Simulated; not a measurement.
**Ga: properties of a relaxed candidate**

Aim: for this structure of Ga, see whether it has a gap, which orbitals make up the states near it and how charge is shared and repeat the electronic structure at other levels of theory.

Program: an electronic-structure code. Level of theory: DFT PBE, scalar-relativistic, plane waves, PAW, unless a step names another level. These are calculated values, not measurements.

4 further runs of the same task are left out: 2 that didn't finish, 2 set aside as unsound or not needed. Runs told in other sessions of the task aren't counted.

### Step 1. The system as given

It takes space group P4/mmm (No. 123, tetragonal). The conventional cell has a = 2.712 Å, b = 2.712 Å, c = 2.732 Å, α = 90.00°, β = 90.00°, γ = 90.00°. Ga (site symmetry 4/mmm) has 6 Ga at 2.71 to 2.73 Å in its first shell of neighbours.

Structure file:

```
Ga
1.0
     2.71150    0.00000    0.00000
     0.00000    2.71150    0.00000
     0.00000    0.00000    2.73177
Ga
1
Direct
  0.00000 0.00000 0.50000
```

The cell was relaxed beforehand at this level, from a generated guess; it is a trial structure. At a tolerance of 0.05 Å it has space group Pm-3m (No. 221); it has 20.08 Å³/atom, an uncorrected energy of +0.08 eV/atom over the standard state.

### Step 2. Electronic structure at the relaxed geometry

File input.yaml:

```yaml
crystal:
  lattice:
    - [2.7115033225, 0.0, 0.0]
    - [0.0, 2.7115033225, 0.0]
    - [0.0, 0.0, 2.7317679774]
  atoms:
    - { symbol: Ga, position: [0.0, 0.0, 0.5] }
basis:
  ecutwfc: 420
kpoints:
  mp_grid: { grid: [20, 20, 22] }
  band_path:
    path:
      - [[0.0, 0.0, 0.0], [0.0, 0.5, 0.0], [0.5, 0.5, 0.0], [0.0, 0.0, 0.0], [0.0, 0.0, 0.5], [0.0, 0.5, 0.5], [0.5, 0.5, 0.5], [0.0, 0.0, 0.5]]
      - [[0.0, 0.5, 0.0], [0.0, 0.5, 0.5]]
      - [[0.5, 0.5, 0.0], [0.5, 0.5, 0.5]]
    npoints: 14
hamiltonian:
  xc: pbe
scf:
  occupations: { method: gaussian, width: 0.1 }
  n_extra_bands: 6
output:
  forces: true
  stress: true
  eigenvalues: true
  populations: true
  dos: { projected: true, de: 0.02, nscf_kmesh: { grid: [24, 24, 27] } }
  bader: true
```

On the command line:

```bash
$ dft run input.yaml --threads 1 --pin off --max-ram 2560MiB --backend cpu --events-out ev --progress --plain --runs-dir out
```

Output:

```text
Warning: RAYON_NUM_THREADS=1 ignored (pool sized by the plan → 1); use --threads N
scf.n_extra_bands = 6 over 7 filled bands (N_el = 13.0): the run solves 13 bands
Engine: dft, aarch64-unknown-linux-gnu
Pseudopotentials: kind: paw
Pseudopotential: Ga, paw, valence charge 13, recommended cutoff 420 eV (normal), Ga.paw
Functional definition: PBE
  parameter kappa = 0.804
  parameter beta = 0.06672455060314922
  exchange = pbe_x(kappa = kappa, mu = beta*pi^2/3)
  correlation = pbe_c(beta = beta)
Crystal: 1 atoms, lattice volume = 20.085 Å³
Basis set: ecut = 420 eV, 389 PW (Γ), exchange–correlation on 40×40×40 points (8 copies of the dense FFT grid, shifted against one another)
Bands: 13, of which v1, the nominal top of the filled ones, is band 7 counted from 1 (6 counted from 0)
Symmetry: 16 space group operations
Space group: P4/mmm (ITA 123), of the structure as read, at distance tolerance 2.7e-5 Å
k-points: 792 of 8800
Non-local potential: Ga, projectors of the file, l = 0: 2, l = 1: 2, l = 2: 3, l = 3: 1
PAW form: soft (Blöchl's): semilocal exchange-correlation on the pseudo side does not see the compensation charge
PAW one-centre angular grid: Ga, 590 points (default); XC on 64 Gauss nodes
Initial density: superposition of atomic densities (neutral atoms: chi_scale 0, normalization atom), corrected by the library's trained network
Initial wavefunctions: pseudopotential atomic-orbital guess
Functional: x = pbe(κ = 0.804, μ = 0.2195149727645171), c = pbe(β = 0.06672455060314922)
SCF iter   1: F=—  HF=-3782.939191 eV  |F-HF|=—  |Δ(HF+E_count)|=         —  Δρ=8.74e-4  dr2=1.20e-4  ethr=1.77e-3  ⟨swp⟩=5.1  Hψ=58788  notcnv=0  defer=81
preconditioner: auto → none  [metal: Δε(μ)=0.021 eV  Ē_g=24.549 eV  σ=0.100 eV  W_gap=0.12  n_scr=6 (ndim 8)  ℏωp=29.9 eV  f_vac=0.000  D(μ)=0.45/eV (n_scr^D=0)  sad-step TF]
SCF iter   2: F=—  HF=-3782.939039 eV  |F-HF|=—  |Δ(HF+E_count)|=   1.52e-4  Δρ=4.52e-4  dr2=1.77e-5  ethr=9.26e-7  ⟨swp⟩=2.4  Hψ=21323  notcnv=0  defer=100
SCF iter   3: F=—  HF=-3782.939035 eV  |F-HF|=—  |Δ(HF+E_count)|=   3.97e-6  Δρ=2.26e-4  dr2=4.44e-6  ethr=1.36e-7  ⟨swp⟩=2.0  Hψ=12975  notcnv=0  defer=100
SCF iter   4: F=—  HF=-3782.939043 eV  |F-HF|=—  |Δ(HF+E_count)|=   8.55e-6  Δρ=4.92e-5  dr2=2.33e-7  ethr=3.42e-8  ⟨swp⟩=2.0  Hψ=14137  notcnv=0  defer=100
iter 5 did not close the SCF: its close was put off for the readings that it lacked (scf_convergence_deferred on its scf_iter line)
SCF iter   5: F=-3782.939044 eV  HF=-3782.939044 eV  |F-HF|=1.82e-9  |Δ(HF+E_count)|=   4.87e-7  Δρ=7.90e-6  dr2=4.34e-9  ethr=1.79e-9  ⟨swp⟩=2.0  Hψ=14131  notcnv=0  defer=100
SCF iter   6: F=-3782.939044 eV  HF=-3782.939044 eV  |F-HF|=1.24e-9  |Δ(HF+E_count)|=   1.18e-9  Δρ=2.82e-6  dr2=7.71e-10  ethr=3.34e-11  ⟨swp⟩=3.7  Hψ=38799  notcnv=0
SCF 1 converged in 6 iterations: F = -3782.939044 eV  dr2 = 7.71e-10
NSCF: frozen V_eff on 129 k-points
NSCF: frozen V_eff on 1274 k-points
SCF converged after 6 iterations
Free energy (F): -3782.939044 eV
Harris-Foulkes:  -3782.939044 eV  (|F-HF|=1.24e-9)
Internal energy: -3782.936806 eV  (E = F + TS)
E sigma→0 (E₀):  -3782.937925 eV
Entropy (-TS):   -0.002238 eV (-2.238 meV/atom)
Fermi energy:    8.674907 eV
--- Per-component energies (eV) ---
  E_band       = -47.716340
  E_kinetic    = 114.616218
  E_local      = -1868.741127  (includes V_loc(G=0)·N_el)
  E_nonlocal   = 421.963591
  E_hartree    = 873.921238
  E_xc         = -69.268498
  E_vxc        = -58.008119  (∫ρ·V_xc dr)
  E_paw        = -1985.388707  (= ΣΔE_a)
  E_vpaw       = -405.390893  (= ΣTr[D̂ρ^β])
  E_aug_tail   = -0.000111  (compensation charges beyond the density's cutoff)
  E_ewald      = -1270.039411
  E_smearing   = -0.002238  (= −TS)
  E_closure    = 0.000000  (closes the sum)
  Σ components = -3782.939044   (vs F -3782.939044, Δ=0.00e0)
--- Forces (eV/Å), atoms counted from 1 ---
  atom   1  Ga     0.00000000     0.00000000     0.00000000
  max |Σ_I F_I| component: 2.47e-29 eV/Å
--- Stress (GPa, compression-positive) ---
       -0.000269      -0.000000      -0.000000
       -0.000000      -0.000269      -0.000000
       -0.000000      -0.000000      -0.000441
  P = ⅓ Tr σ = -0.0003 GPa (-0.003 kbar)
--- Band table (eV; the first three rows and the last of 792) ---
  k-point 0: bands = ["-6.4290", "-6.4173", "-5.9115", "-5.9115", "-5.9079", "-1.8870", "17.4045", "17.6975", "17.6975", "20.3589", "20.5307", "22.9951", "38.0767"]
  k-point 1: bands = ["-6.4282", "-6.4105", "-5.9142", "-5.9142", "-5.9076", "-1.8457", "16.6497", "17.7404", "17.7404", "20.5654", "21.0005", "23.2061", "37.1624"]
  k-point 2: bands = ["-6.4260", "-6.3909", "-5.9223", "-5.9223", "-5.9070", "-1.7214", "15.2426", "17.8683", "17.8683", "20.6696", "21.8564", "24.0504", "35.7017"]
  k-point 791: bands = ["-6.2529", "-6.2443", "-6.2443", "-5.7698", "-5.7621", "11.2457", "11.2457", "11.3506", "12.4051", "16.7932", "16.8458", "16.8458", "18.4904"]
--- Löwdin populations: 1 site ---
  site symbol       q [e]
     0     Ga     12.9849
  spilling = 0.001165 (of n_electrons = 13.000000)
--- Bader charges: 1 site ---
  site symbol  charge [e]  shift [e]
     0     Ga      0.0000     0.0000
  estimated error of the sums over rays = 3.9e-7 e
```

Run time: 46 s. Hardware: 1 thread of Arm Neoverse N1, shared host; peak memory 0.48 GiB.

Site by site:

| atom | Löwdin electrons | Bader charge (e) | Bader volume (Å³) |
| --- | --- | --- | --- |
| Ga1 | 12.98 | +0.00 | 20.1 |

bands.tsv at the labelled points (eV, zero at the Fermi level; the bands nearest the Fermi level):

```tsv
point	band 6	band 7	band 8	band 9	band 10
Γ	-10.56	8.73	9.02	9.02	11.68
X	-6.17	-4.10	12.18	12.48	15.34
M	-1.59	-0.64	-0.64	4.24	15.70
Γ	-10.56	8.73	9.02	9.02	11.68
Z	-6.29	-4.11	12.37	12.37	15.37
R	-1.72	-0.73	-0.64	4.19	15.90
A	2.57	2.57	2.68	3.73	8.12
Z	-6.29	-4.11	12.37	12.37	15.37
X	-6.17	-4.10	12.18	12.48	15.34
R	-1.72	-0.73	-0.64	4.19	15.90
M	-1.59	-0.64	-0.64	4.24	15.70
A	2.57	2.57	2.68	3.73	8.12
```

Counts of states by energy window (eV from the Fermi level), total and by projection:

| from | to | total | Ga 4s | Ga 4p |
| --- | --- | --- | --- | --- |
| -8 | -7 | 0.24 | 0.13 | 0.11 |
| -7 | -6 | 0.32 | 0.18 | 0.13 |
| -6 | -5 | 0.32 | 0.19 | 0.13 |
| -5 | -4 | 0.26 | 0.15 | 0.11 |
| -4 | -3 | 0.29 | 0.12 | 0.17 |
| -3 | -2 | 0.34 | 0.10 | 0.23 |
| -2 | -1 | 0.38 | 0.08 | 0.29 |
| -1 | 0 | 0.48 | 0.07 | 0.40 |
| 0 | 1 | 0.45 | 0.06 | 0.38 |
| 1 | 2 | 0.44 | 0.07 | 0.35 |
| 2 | 3 | 0.45 | 0.08 | 0.35 |
| 3 | 4 | 0.41 | 0.07 | 0.32 |
| 4 | 5 | 0.37 | 0.06 | 0.26 |
| 5 | 6 | 0.47 | 0.08 | 0.26 |

Below -8 eV lie 10 or so more states.

### Step 3. Level of theory: r2SCAN

Changes to input.yaml since step 2:

```diff
@@ -8,3 +8,3 @@
 basis:
-  ecutwfc: 420
+  ecutwfc: 500
 kpoints:
@@ -18,3 +18,3 @@
 hamiltonian:
-  xc: pbe
+  xc: r2scan
 scf:
@@ -29 +29,5 @@
   bader: true
+  write_density: true
+  write_potential: true
+  elf: true
+  volumetric_format: npy
```

On the command line:

```bash
$ dft run input.yaml --threads 1 --pin off --max-ram 2560MiB --backend cpu --events-out ev --progress --plain --runs-dir out
```

Output (excerpt; [...] marks lines left out):

```text
Warning: RAYON_NUM_THREADS=1 ignored (pool sized by the plan → 1); use --threads N
scf.n_extra_bands = 6 over 7 filled bands (N_el = 13.0): the run solves 13 bands
[...]
Pseudopotentials: kind: paw
Pseudopotential: Ga, paw, valence charge 13, recommended cutoff 500 eV (meta_gga), Ga.paw
Functional definition: r2SCAN
[...]
Crystal: 1 atoms, lattice volume = 20.085 Å³
Basis set: ecut = 500 eV, 485 PW (Γ), exchange–correlation on 80×80×80 points (64 copies of the dense FFT grid, shifted against one another)
Bands: 13, of which v1, the nominal top of the filled ones, is band 7 counted from 1 (6 counted from 0)
Symmetry: 16 space group operations
Space group: P4/mmm (ITA 123), of the structure as read, at distance tolerance 2.7e-5 Å
k-points: 792 of 8800
[...]
NSCF: frozen V_eff on 129 k-points
NSCF: frozen V_eff on 1274 k-points
SCF converged after 6 iterations
Free energy (F): -3790.117733 eV
[...]
E sigma→0 (E₀):  -3790.116735 eV
Entropy (-TS):   -0.001996 eV (-1.996 meV/atom)
Fermi energy:    8.529978 eV
[...]
--- Forces (eV/Å), atoms counted from 1 ---
  atom   1  Ga     0.00000000     0.00000000     0.00000000
[...]
--- Stress (GPa, compression-positive) ---
       -2.574734      -0.000000      -0.000000
       -0.000000      -2.574734      -0.000000
       -0.000000      -0.000000      -2.688461
  P = ⅓ Tr σ = -2.6126 GPa (-26.126 kbar)
--- Band table (eV; the first three rows and the last of 792) ---
  k-point 0: bands = ["-7.0914", "-7.0795", "-6.5486", "-6.5486", "-6.5448", "-2.5294", "17.7927", "18.1041", "18.1041", "20.7150", "20.8918", "24.2301", "39.5309"]
[...]
--- Löwdin populations: 1 site ---
  site symbol       q [e]
     0     Ga     12.9843
  spilling = 0.001211 (of n_electrons = 13.000000)
--- Bader charges: 1 site ---
  site symbol  charge [e]  shift [e]
     0     Ga      0.0000     0.0000
  estimated error of the sums over rays = 5.4e-7 e
```

Wall time 83 s (1 thread of Arm Neoverse N1, shared host); peak memory 0.57 GiB.

Site by site:

| atom | Löwdin electrons | Bader charge (e) | Bader volume (Å³) |
| --- | --- | --- | --- |
| Ga1 | 12.98 | +0.00 | 20.1 |

bands.tsv at the labelled points (eV, zero at the Fermi level; the bands nearest the Fermi level):

```tsv
point	band 6	band 7	band 8	band 9
Γ	-11.06	9.26	9.57	9.57
X	-6.42	-4.28	12.91	13.23
M	-1.50	-0.73	-0.73	4.69
Γ	-11.06	9.26	9.57	9.57
Z	-6.55	-4.29	13.12	13.12
R	-1.64	-0.83	-0.73	4.65
A	2.64	2.64	2.75	4.30
Z	-6.55	-4.29	13.12	13.12
X	-6.42	-4.28	12.91	13.23
R	-1.64	-0.83	-0.73	4.65
M	-1.50	-0.73	-0.73	4.69
A	2.64	2.64	2.75	4.30
```

States per cell in windows of 1 eV, from dos.tsv and pdos.tsv (zero at the Fermi level):

| from | to | total | Ga 4s | Ga 4p |
| --- | --- | --- | --- | --- |
| -8 | -7 | 0.25 | 0.13 | 0.11 |
| -7 | -6 | 0.32 | 0.19 | 0.13 |
| -6 | -5 | 0.29 | 0.17 | 0.12 |
| -5 | -4 | 0.24 | 0.13 | 0.11 |
| -4 | -3 | 0.29 | 0.11 | 0.18 |
| -3 | -2 | 0.33 | 0.09 | 0.23 |
| -2 | -1 | 0.37 | 0.08 | 0.29 |
| -1 | 0 | 0.46 | 0.06 | 0.39 |
| 0 | 1 | 0.43 | 0.06 | 0.36 |
| 1 | 2 | 0.41 | 0.07 | 0.33 |
| 2 | 3 | 0.42 | 0.08 | 0.33 |
| 3 | 4 | 0.40 | 0.07 | 0.31 |
| 4 | 5 | 0.34 | 0.06 | 0.26 |
| 5 | 6 | 0.38 | 0.06 | 0.23 |

A further 10 or so states lie below the table's range.

Density in a lattice plane of the grid's cell (edges 2.71 and 2.73 Å, at 0.000 of the third edge), which holds Ga.

Ten even steps from '0' (0.09 e/Å³) to '9' (52.22 e/Å³):
```
000000000000000000000000
000000000000000000000000
000000000000000000000000
000000000000000000000000
000000000000000000000000
000000000000000000000000
111000000000000000000011
432100000000000000000123
764210000000000000001246
985310000000000000001358
764210000000000000001246
432100000000000000000123
111000000000000000000011
000000000000000000000000
000000000000000000000000
000000000000000000000000
000000000000000000000000
000000000000000000000000
000000000000000000000000
000000000000000000000000
```
Columns run along the first of these edges and rows up along the second, over one cell in 24 and 20 even steps from the bottom left corner. Atoms in the plane (fractional): Ga at (0.00, 0.50).

ELF in the same plane.

Values, 12 rows by 12 columns:
```
0.40 0.41 0.41 0.39 0.33 0.26 0.22 0.26 0.33 0.39 0.41 0.41
0.30 0.31 0.32 0.34 0.35 0.33 0.31 0.33 0.35 0.34 0.32 0.31
0.22 0.24 0.27 0.29 0.34 0.39 0.40 0.39 0.34 0.29 0.27 0.24
0.08 0.11 0.19 0.27 0.32 0.41 0.47 0.41 0.32 0.27 0.19 0.11
0.07 0.05 0.11 0.23 0.31 0.41 0.50 0.41 0.31 0.23 0.11 0.05
0.48 0.07 0.08 0.21 0.30 0.40 0.51 0.40 0.30 0.21 0.08 0.07
0.07 0.05 0.11 0.23 0.31 0.41 0.50 0.41 0.31 0.23 0.11 0.05
0.08 0.11 0.19 0.27 0.32 0.41 0.47 0.41 0.32 0.27 0.19 0.11
0.22 0.24 0.27 0.29 0.34 0.39 0.40 0.39 0.34 0.29 0.27 0.24
0.30 0.31 0.32 0.34 0.35 0.33 0.31 0.33 0.35 0.34 0.32 0.31
0.40 0.41 0.41 0.39 0.33 0.26 0.22 0.26 0.33 0.39 0.41 0.41
0.51 0.50 0.46 0.40 0.31 0.22 0.18 0.22 0.31 0.40 0.46 0.50
```
Columns run along the first of these edges and rows up along the second, over one cell in 12 and 12 even steps from the bottom left corner. Atoms in the plane (fractional): Ga at (0.00, 0.50).

Both are smooth fields of the valence electrons: close to the nuclei they are not physical.

The highest ELF values outside the cores: 0.51 on the Ga–Ga line, 1.4 Å from Ga.

(Continued in part 2 of 2.)
